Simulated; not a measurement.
**BeSnSb₂ (ordering on wurtzite): the band gap by level of theory**

All numbers come from an electronic-structure code. Note: simulated data, non-magnetic, for a generated structure that need not be the stable one.

The cell is an ordered 4-atom cell of BeSnSb₂ on the wurtzite lattice (P3m1); cell and atoms were relaxed with r2SCAN. Space group P3m1 (No. 156), trigonal; conventional cell a = 4.276 Å, c = 7.163 Å, 28.36 Å³ an atom. Be has 4 Sb at 2.51–2.57 Å; Sn has 4 Sb at 2.80–2.82 Å; Sb has 1 Be at 2.57 Å and 3 Sn at 2.82 Å; Sb has 3 Be at 2.51 Å and 1 Sn at 2.80 Å.

```cif
data_structure
_symmetry_space_group_name_H-M 'P 1'
_symmetry_Int_Tables_number 1
_cell_length_a 4.2762
_cell_length_b 4.2762
_cell_length_c 7.1630
_cell_angle_alpha 90.000
_cell_angle_beta 90.000
_cell_angle_gamma 120.000
_cell_volume 113.44
loop_
_atom_site_label
_atom_site_type_symbol
_atom_site_fract_x
_atom_site_fract_y
_atom_site_fract_z
_atom_site_occupancy
Be1 Be 0.33333 0.66667 0.97590 1
Sn1 Sn 0.66667 0.33333 0.52474 1
Sb1 Sb 0.33333 0.66667 0.33418 1
Sb2 Sb 0.66667 0.33333 0.91518 1
```

Relaxed lattice by functional, symmetry kept:

| functional | k mesh | a (Å) | c (Å) | volume (Å³/atom) |
| --- | --- | --- | --- | --- |
| PBE | 6×6×4 | 4.301 | 7.199 | 28.84 |
| r2SCAN | 6×6×4 | 4.276 | 7.163 | 28.36 |
| PBEsol | 6×6×4 | 4.244 | 7.090 | 27.64 |
| LDA | 6×6×4 | 4.205 | 7.028 | 26.91 |
| HSE06 | 6×6×2 | 4.265 | 7.115 | 28.02 |

Band edges at fixed r2SCAN geometry:

| level | k mesh | gap (eV) | kind | edges | least direct gap (eV) | rough cost |
| --- | --- | --- | --- | --- | --- | --- |
| LDA | 12×12×4 | none (overlap 0.19) | – | – | – | 30 core-seconds |
| PBE | 12×12×4 | none (overlap 0.12) | – | – | – | 40 core-seconds |
| PBE+SOC | 12×12×4 | none (overlap 0.07) | – | – | – | 4 core-minutes |
| r2SCAN | 12×12×4 | 0 | – | – | – | 70 core-seconds |
| HSE06 | 6×6×4 | 0.13 | direct | Γ | 0.13 | 9 core-minutes |

All runs use a smearing of 0.02 eV.
Wave cutoffs: 420 eV, 500 eV (r2SCAN).
Points off the special ones are mesh points or PBE's searched band edges, reused at the other levels. Run but not listed, since they were read on a mesh alone, on too coarse a mesh, or into states of the vacuum: PBE0.
Costs come from shared machines and give only the order; PBE's includes the band path. The runs had 2 threads of Arm Neoverse V1 (shared host).

HSE06 gives a direct gap of 0.13 eV at Γ. With PBE+SOC the bands overlap by 0.07 eV (counted from 1, band 46 peaks at Γ–M (0.17 of the way from Γ) and band 47 bottoms out at k = (0, 1/3, 1/4)): no gap.

The levels disagree on the kind of gap: direct with HSE06; zero gap with r2SCAN; no gap with LDA, PBE, PBE+SOC.

Only the levels marked +SOC include spin-orbit coupling.

Overlapping bands make a metal at that level, for which these meshes are coarse; small forces, stresses and energy differences are uncertain. A small overlap in a semilocal functional can be an artefact that a hybrid or GW lifts.

Coordinates of k points refer to the reciprocal vectors of the primitive cell of the runs.

The meshes of the hybrids are coarse, so their gaps aren't converged to the digits shown.
